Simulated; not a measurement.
An input:

```yaml
crystal:
  lattice:
    - [0.0, 2.914669591, 2.914669591]
    - [2.914669591, 0.0, 2.914669591]
    - [2.914669591, 2.914669591, 0.0]
  atoms:
    - { symbol: Pt, position: [0.125, 0.125, 0.125] }
    - { symbol: Pt, position: [0.875, 0.875, 0.875] }
hamiltonian:
  xc: rpbe
  pseudopotentials:
    kind: paw
    paw:
      Pt: "pseudopotentials/Pt.paw"
basis:
  ecutwfc: 420
  fft_grid_basis: typed
kpoints:
  mp_grid: { grid: [11, 11, 11], shift: [0, 0, 0] }
magnetization:
  spin_polarized: false
scf:
  occupations: { method: fermi_dirac, width: 0.1 }
  lower_state_search: "off"
output:
  stress: true
```

and its output:

```
Engine: dft, aarch64-unknown-linux-gnu
Pseudopotentials: kind: paw
Pseudopotential: Pt, paw, valence charge 18, recommended cutoff 420 eV (normal) 
Functional definition: RPBE
  parameter kappa = 0.804
  parameter beta = 0.06672455060314922
  exchange = rpbe_x(kappa = kappa, mu = beta*pi^2/3)
  correlation = pbe_c(beta = beta)
Crystal: 2 atoms, lattice volume = 49.522 Å³
Basis set: ecut = 420 eV, 941 PW (Γ)
Bands: 22, of which v1, the nominal top of the filled ones, is band 18 counted from 1 (17 counted from 0)
Symmetry: 48 space group operations
Space group: Fd-3m (ITA 227), of the structure as read, at distance tolerance 3.7e-5 Å
k-points: 56 of 1331
Non-local potential: Pt, projectors of the file, l = 0: 3, l = 1: 2, l = 2: 2, l = 3: 1
PAW form: soft (Blöchl's): semilocal exchange-correlation on the pseudo side does not see the compensation charge
PAW frozen core: Pt, regenerated for the run's functional, and the local potential with it (the file was generated under x = pbe(κ = 0.804, μ = 0.2195149727645171), c = pbe(β = 0.06672455060314922))
PAW one-centre angular grid: Pt, 590 points (default); XC on 64 Gauss nodes
Initial density: superposition of atomic densities (neutral atoms: chi_scale 0, normalization atom), corrected by the library's trained network
Initial wavefunctions: pseudopotential atomic-orbital guess
Functional: x = rpbe, c = pbe(β = 0.06672455060314922)
SCF iter   1: F=—  HF=-25071.700342 eV  |F-HF|=—  |Δ(HF+E_count)|=         —  Δρ=4.72e-3  dr2=6.29e-3  ethr=1.77e-3  ⟨swp⟩=5.3  Hψ=5106  notcnv=0
SCF iter   2: F=—  HF=-25071.703407 eV  |F-HF|=—  |Δ(HF+E_count)|=   3.07e-3  Δρ=1.63e-3  dr2=9.35e-4  ethr=1.75e-5  ⟨swp⟩=2.1  Hψ=2302  notcnv=0
SCF iter   3: F=—  HF=-25071.703472 eV  |F-HF|=—  |Δ(HF+E_count)|=   6.54e-5  Δρ=5.29e-4  dr2=1.73e-4  ethr=2.60e-6  ⟨swp⟩=2.0  Hψ=2178  notcnv=0
SCF iter   4: F=—  HF=-25071.703470 eV  |F-HF|=—  |Δ(HF+E_count)|=   1.94e-6  Δρ=1.63e-4  dr2=1.23e-5  ethr=4.81e-7  ⟨swp⟩=2.0  Hψ=1732  notcnv=0
SCF iter   5: F=—  HF=-25071.703478 eV  |F-HF|=—  |Δ(HF+E_count)|=   7.49e-6  Δρ=3.18e-5  dr2=4.81e-7  ethr=3.42e-8  ⟨swp⟩=2.0  Hψ=1809  notcnv=0
SCF iter   6: F=-25071.703478 eV  HF=-25071.703478 eV  |F-HF|=1.76e-9  |Δ(HF+E_count)|=   1.34e-7  Δρ=2.32e-6  dr2=3.47e-9  ethr=2.78e-10  ⟨swp⟩=4.1  Hψ=4160  notcnv=0
SCF 1 converged in 6 iterations: F = -25071.703478 eV  dr2 = 3.47e-9
SCF converged after 6 iterations
Free energy (F): -25071.703478 eV
Harris-Foulkes:  -25071.703478 eV  (|F-HF|=1.76e-9)
Internal energy: -25071.541643 eV  (E = F + TS)
E sigma→0 (E₀):  -25071.622560 eV
Entropy (-TS):   -0.161835 eV (-80.918 meV/atom)
Fermi energy:    12.218320 eV
--- Per-component energies (eV) ---
  E_band       = -643.412319
  E_kinetic    = 1271.775178
  E_local      = -4812.695228  (includes V_loc(G=0)·N_el)
  E_nonlocal   = 399.613029
  E_hartree    = 1838.128591
  E_xc         = -520.833854
  E_vxc        = -600.639788  (∫ρ·V_xc dr)
  E_paw        = -18936.155800  (= ΣΔE_a)
  E_vpaw       = -577.718209  (= ΣTr[D̂ρ^β])
  E_aug_tail   = 0.000429  (compensation charges beyond the density's cutoff)
  E_ewald      = -4311.299346
  E_core_change = -0.074643  (= ΣΔE_core)
  E_smearing   = -0.161835  (= −TS)
  E_closure    = -0.000000  (closes the sum)
  Σ components = -25071.703478   (vs F -25071.703478, Δ=0.00e0)
--- Stress (GPa, compression-positive) ---
        0.051419       0.000000       0.000000
        0.000000       0.051419      -0.000000
       -0.000000       0.000000       0.051419
  P = ⅓ Tr σ = 0.0514 GPa (0.514 kbar)
```

Run time: the RPBE equation of state behind this (2 atoms in its input) took 1.4 s (wall time) on 2 threads of Arm Neoverse V1. The host was shared with other jobs. The program was a development build.
